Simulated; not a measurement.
Li₂S in the antifluorite structure, relaxed with r2SCAN in a PAW code. It is cubic, Fm-3m (No. 225); conventional cell a = 5.691 Å, 15.36 Å³ an atom. S is surrounded by 8 Li at 2.46 Å; Li is surrounded by 4 S at 2.46 Å.

The axes x, y and z are those of this cell:
```yaml
crystal:
  lattice:
    - [0.00000, 2.84529, 2.84529]
    - [2.84529, 0.00000, 2.84529]
    - [2.84529, 2.84529, 0.00000]
  atoms:
    - { symbol: S, position: [0.00000, 0.00000, 0.00000] }
    - { symbol: Li, position: [0.25000, 0.25000, 0.25000] }
    - { symbol: Li, position: [0.75000, 0.75000, 0.75000] }
```

Unstrained: With PBE the valence top lies at Γ and the conduction bottom at X, 3.389 eV higher; the smallest vertical gap, at Γ, is 4.286 eV. With r2SCAN the valence top lies at Γ and the conduction bottom at X, 3.874 eV higher; the smallest vertical gap, at Γ, is 4.958 eV. With HSE06 the valence top lies at Γ and the conduction bottom at X, 4.335 eV higher; the smallest vertical gap, at Γ, is 5.342 eV. Meshes: PBE 8×8×8, r2SCAN 8×8×8, HSE06 6×6×6. Strains are changes of length per length. After each strain the atoms were relaxed again with r2SCAN within the symmetry that the strain leaves, so tilts or polar shifts that break it weren't tested; points keep the names that they have in the unstrained zone. The values are computed, spin-unpolarised, and not measurements.

(1) For epitaxial -2.0 % in the plane normal to [111], how far does the free direction move, and what happens to the gap?

(2) Apply uniaxial +4.0 % along z, other directions held. How far does the gap move, against the unstrained cell?

(3) Estimate what isotropic +0.5 % on every length does to the gap.

(4) Apply uniaxial +4.0 % along [111], other directions held. How far does the gap move, against the unstrained cell?

(5) One strain changed the r2SCAN stress by xx +1.35, yy +1.35, zz +1.35 GPa (compression positive) and the gap by -0.021 eV (PBE), -0.020 eV (r2SCAN), -0.019 eV (HSE06). Which kind of strain was it, and roughly how large?

Results:

(1) The normal strain at zero normal stress is +0.83 %, 0.42 of the in-plane strain with the sign turned. PBE: the gap goes from 3.389 to 3.324 eV (-0.065 eV); with r2SCAN the top three valence levels at Γ, degenerate before, become 2+1 from the top over 122 meV. r2SCAN: the gap goes from 3.874 to 3.808 eV (-0.066 eV). HSE06: the gap goes from 4.335 to 4.272 eV (-0.063 eV).

(2) PBE: the gap goes from 3.389 to 3.314 eV (-0.075 eV); with r2SCAN the top three valence levels at Γ, degenerate before, become 2+1 from the top over 137 meV. r2SCAN: the gap goes from 3.874 to 3.795 eV (-0.079 eV). HSE06: the gap goes from 4.335 to 4.256 eV (-0.079 eV). The r2SCAN energy rises by 6.5 meV an atom.

(3) PBE: the gap goes from 3.389 to 3.398 eV (+0.009 eV). r2SCAN: the gap goes from 3.874 to 3.882 eV (+0.008 eV). HSE06: the gap goes from 4.335 to 4.343 eV (+0.008 eV). The r2SCAN energy rises by 0.4 meV an atom.

(4) PBE: the gap goes from 3.389 to 3.366 eV (-0.023 eV); with r2SCAN the top three valence levels at Γ, degenerate before, become 2+1 from the top over 129 meV. r2SCAN: the gap goes from 3.874 to 3.847 eV (-0.027 eV). HSE06: the gap goes from 4.335 to 4.310 eV (-0.025 eV). The r2SCAN energy rises by 6.3 meV an atom.

(5) Isotropic -1.0 % on every length. The pattern of the stress gives the kind; the size needs the stiffness, so it is an estimate.

The meshes of the hybrids are coarse, so their gaps aren't converged to the digits shown.

The splittings at Γ are without spin-orbit coupling, which regroups them where it is of like size or larger.

Wall time of the runs with 3 atoms in the input: PBE single point (6 runs), 0.79 to 1.8 s each; r2SCAN single point (6 runs), 1.8 to 3.4 s each; HSE06 single point (6 runs), 42 to 55 s each. They ran on 2 threads (processor not recorded). The times give a sense of scale, and aren't a controlled comparison. The program was a development build.
